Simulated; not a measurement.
A relaxed cell of LuN is given with its symmetry left out. The cell was reached from a generator's guess, though it ends in a space group that the Crystallography Open Database lists for this formula.

Method: DFT PBE, scalar-relativistic, plane waves, PAW. Cutoff 420 eV, Γ-centred mesh, Gaussian smearing, no spin polarisation.

```yaml
crystal:
  lattice:
    - [0.00000, 2.38118, 2.38118]
    - [2.38118, 0.00000, 2.38118]
    - [2.38118, 2.38118, 0.00000]
  atoms:
    - { symbol: Lu, position: [0.50000, 0.50000, 0.50000] }
    - { symbol: N, position: [0.00000, 0.00000, 0.00000] }
```

Formation energies are uncorrected and refer to the elements' standard structures at the same level (N₂ as a molecule).

Question: What space group does it have?

Answer: Fm-3m (No. 225), the rock salt type. Conventional cell: a = 4.762 Å. Around Lu lie 6 N at 2.38 Å; N is surrounded by 6 Lu at 2.38 Å.

Question: What is its formation energy per atom?

Answer: −1.76 eV/atom. Whether it is stable depends on the other phases of the system, which aren't compared here.

Question: Is it a metal?

Answer: There is no gap on the 20×20×20 mesh, but valence and conduction bands overlap by only 0.10 eV, so at this level it is a semimetal.

The last run used a 20×20×20 mesh for its 2-atom cell and Gaussian smearing of 0.10 eV. The zero gap may come from the functional, which often closes small gaps. A later test with randomly moved atoms came back to the same energy, though modes that don't fit the test's cell weren't probed.

Wall times, where recorded: PBE single point (4 atoms), 4.6 s; PBE cell relaxation (3 runs, 2 to 4 atoms), 2.4 s to 2.2 min each. They ran on one thread of Intel Xeon Platinum 8488C (Sapphire Rapids). Launch command: `dft run input.yaml --threads 1 --pin off --max-ram 2560MiB --backend cpu --events-out ev --progress --plain --runs-dir out`. This isn't a like-for-like benchmark. The hosts were shared, and the program was a development build.
